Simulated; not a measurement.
Level of theory: DFT PBE, scalar-relativistic, plane waves, PAW. All cells share a 420 eV cutoff and Γ-centred k meshes spaced about 0.3 Å⁻¹ or finer (0.25 for metals, 2π included). No spin polarisation in the final relaxations.

All energies are static (0 K, no zero-point motion). All come from trial cells, and lower structures may exist.

Problem. Order these relaxed structures of Sn3TeN4 by energy, lowest first, with the energy over the lowest of them.
A.

Space group Pmm2 (No. 25). a = 3.391 Å, b = 8.519 Å, c = 5.142 Å, α = 90.00°, β = 90.00°, γ = 90.00°
| atom | site | symmetry | x | y | z |
| --- | --- | --- | --- | --- | --- |
| Sn | 2g | m.. | 0.0000 | 0.2276 | 0.0365 |
| Sn | 1c | mm2 | 0.5000 | 0.0000 | 0.5510 |
| Te | 1d | mm2 | 0.5000 | 0.5000 | 0.3707 |
| N | 2h | m.. | 0.5000 | 0.1903 | 0.8018 |
| N | 1a | mm2 | 0.0000 | 0.0000 | 0.2991 |
| N | 1b | mm2 | 0.0000 | 0.5000 | 0.1026 |

B.

Space group C2/m (No. 12). a = 9.628 Å, b = 8.469 Å, c = 6.348 Å, α = 90.00°, β = 129.24°, γ = 90.00°
| atom | site | symmetry | x | y | z |
| --- | --- | --- | --- | --- | --- |
| Sn | 4e | -1 | 0.2500 | 0.7500 | 0.0000 |
| Sn | 2b | 2/m | 0.0000 | 0.5000 | 0.0000 |
| Te | 2d | 2/m | 0.0000 | 0.5000 | 0.5000 |
| N | 8j | 1 | 0.9597 | 0.0666 | 0.7130 |

C.

Space group Pmmm (No. 47). a = 3.795 Å, b = 5.441 Å, c = 17.380 Å, α = 90.00°, β = 90.00°, γ = 90.00°
```tsv
atom	site	symmetry	x	y	z
Sn	1h	mmm	0.5000	0.5000	0.5000
Sn	1b	mmm	0.5000	0.0000	0.0000
Sn	1d	mmm	0.5000	0.0000	0.5000
Te	1e	mmm	0.0000	0.5000	0.0000
N	4w	.m.	0.1449	0.0000	0.2453
```

Solution. B (0 meV/atom), C (95 meV/atom), A (281 meV/atom). Forms: B C2/m; C Pmmm; A Pmm2. Counting N or Te atoms around Sn (for each partner element, those within 1.25 times its shortest distance or 1.15 times the sum of covalent radii, where it is the nearest in units of that sum or under 1.3; the shortest distance is added where it exceeds 1.18 times the sum of covalent radii; a slash parts the counts of unlike sites): B has Sn 2/4 from 2.7 Å; C has Sn 4 from 3.3 Å/8 from 4.6 Å/16 from 5.4 Å; A has Sn 4/6. B holds N–N pairs as short as in free N₂ molecules (shortest 1.13 Å); C holds N–N pairs as short as in free N₂ molecules (shortest 1.10 Å) (bonds between like non-metal atoms; other contacts aren't counted). Even the lowest lies +0.29 eV/atom against the elements.

No dispersion correction is applied, so the spacing and binding between layers, chains or molecules are poorly described (Pmmm), and this can change margins and order among such cells. Spin–orbit coupling, which can matter for Te, is left out. The zero gap of Pmm2 may come from the functional, which often closes small gaps, or the cell may be a true semimetal. The C2/m cell has imaginary phonons, to 67i cm⁻¹ on its k mesh, which in a cell without a gap can be an artefact. Without a clear test, and held by symmetry: Pmmm and Pmm2.

Some structure types and database cells were kept out of the candidates from the start, so a known form may be missing.

Cost: 6 of the runs behind this (inputs of 8 atoms; 2 unconverged or failed) lasted 63 s to 9 min of wall time each (median 2 min), on one thread of Arm Neoverse V1. Launch command: `dft run input.yaml --threads 1 --pin off --max-ram 2560MiB --backend cpu --events-out ev --progress --plain --runs-dir out`. The hosts were shared, so the times are rough. The program was a development build.
